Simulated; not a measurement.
Method: PBE, scalar-relativistic; no spin polarisation; PAW, 420 eV, Γ-centred 6×6×4 mesh, 0.05 eV Gaussian smearing. The datasets are the program's generated set soft_2.

A crystal of composition XSb2, relaxed at this level of theory, gives this pattern between 10° and 80°.

Cu Kα1 powder pattern (kinematic, no thermal factors).
| 2θ (°) | relative intensity |
| --- | --- |
| 19.39 | 9 |
| 22.31 | 39 |
| 28.04 | 3 |
| 28.52 | 34 |
| 29.26 | 36 |
| 30.17 | 69 |
| 34.72 | 100 |
| 35.73 | 53 |
| 39.36 | 5 |
| 40.77 | 58 |
| 41.31 | 4 |
| 44.56 | 5 |
| 45.52 | 4 |
| 46.96 | 12 |
| 49.32 | 1 |
| 50.21 | 1 |
| 50.97 | 31 |
| 54.20 | 16 |
| 55.31 | 31 |
| 57.96 | 6 |
| 58.38 | 11 |
| 59.02 | 20 |
| 61.97 | 4 |
| 62.74 | 2 |
| 63.90 | 3 |
| 64.59 | 13 |
| 66.83 | 7 |
| 67.22 | 13 |
| 67.71 | 13 |
| 68.38 | 4 |
| 69.98 | 15 |
| 70.32 | 27 |
| 70.94 | 7 |
| 72.22 | 1 |
| 73.27 | 3 |
| 74.58 | 2 |
| 76.86 | 1 |
| 78.62 | 3 |
| 79.26 | 15 |

Problem. Which lattice and cell does the pattern come from?

Solution. Tetragonal, space group P4/nmm (No. 129), a = 4.423 Å, b = 4.423 Å, c = 9.150 Å, α = 90.00°, β = 90.00°, γ = 90.00°. The line positions fix the lattice at most, not the space group, and lines under 1 % of the strongest aren't listed; this is the group of the computed cell.

The calculation on XSb2, where X is one element, gave:

```
Band gap                                              : zero (metallic)
Density of states at the Fermi level                  : 0.34 states/(eV·atom)
Bader charges                                         : X 1.61; Sb -1.10, -0.51 e
f electrons (orthogonalised atomic orbitals)          : X 0.58
Formation energy from the elements (0 K, uncorrected) : -0.77 eV/atom
Bulk modulus (Birch–Murnaghan)                        : 72 GPa
Pressure derivative B0′                               : 4.2
```

Sites: X on 2c, Sb on 2c, Sb on 2a.

Problem. Which element is X?
A. Ac
B. Pa
C. Ra
D. Th

Solution. D. X is Th, so the compound is ThSb2.

The start was a prototype's sites filled with these elements; the Crystallography Open Database holds the compound in this structure.

No spin–orbit coupling, a notable omission for heavy elements.

Wall-clock times with 6 atoms in the input, where recorded: PBE fixed-volume relaxation (7 runs), 11 to 22 s each; PBE single point, 34 s. They ran on 4 threads of Arm Neoverse V1. Launch command: `dft run input.yaml --threads 4 --pin off --max-ram 8192MiB --backend cpu --events-out ev --progress --plain --runs-dir out`. Each time covers all that its run computed. The hosts were shared with other jobs. The program was a development build.
